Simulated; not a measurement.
System: FeF$_{2}$, 6 atoms in the cell.

The calculation used an electronic-structure code, PBE+U, plane waves, PAW datasets (generated soft set 1).

Cutoff 420 eV; k-mesh 4×4×6 Γ-centred; fixed occupations; starting moments Fe1 4, Fe2 -4 μB; U(eff) = 4 eV on Fe d (Dudarev, default projectors).

```yaml
crystal:
  lattice:
    - [4.70000, 0.00000, 0.00000]
    - [0.00000, 4.70000, 0.00000]
    - [0.00000, 0.00000, 3.31000]
  atoms:
    - { symbol: Fe, position: [0.00000, 0.00000, 0.00000] }
    - { symbol: Fe, position: [0.50000, 0.50000, 0.50000] }
    - { symbol: F, position: [0.30000, 0.30000, 0.00000] }
    - { symbol: F, position: [0.70000, 0.70000, 0.00000] }
    - { symbol: F, position: [0.80000, 0.20000, 0.50000] }
    - { symbol: F, position: [0.20000, 0.80000, 0.50000] }
```
Lattice in Å, positions in fractions of it.

(1) Is the cell under compression or tension, and by how much?

(2) Which atom feels the largest force? Give all forces.

(3) Metal or insulator on this mesh?

Results:

(1) The pressure is 5.96 GPa, so at these settings the cell is compressed and would expand.

(2) F3 and F4 and F5 and F6, 0.035 eV/Å each.

| atom | Fx (eV/Å) | Fy (eV/Å) | Fz (eV/Å) | moment (μB) |
| --- | --- | --- | --- | --- |
| Fe1 | 0.000 | 0.000 | 0.000 | 3.40 |
| Fe2 | 0.000 | 0.000 | 0.000 | -3.40 |
| F3 | 0.025 | 0.025 | 0.000 | -0.01 |
| F4 | -0.025 | -0.025 | 0.000 | -0.01 |
| F5 | 0.025 | -0.025 | 0.000 | 0.01 |
| F6 | -0.025 | 0.025 | 0.000 | 0.01 |
Site moments are counted near each atom and needn't add up to the net moment.

(3) Gapped, with 3.24 eV between the highest filled and lowest empty level on the mesh.

The stress includes the program's correction for the finite plane-wave basis.

A gap read on the mesh is an upper bound of this method's gap, since the mesh can miss a band edge. With open shells the self-consistent state may not be the lowest one. Semilocal functionals give gaps that mostly lie well below measured ones.
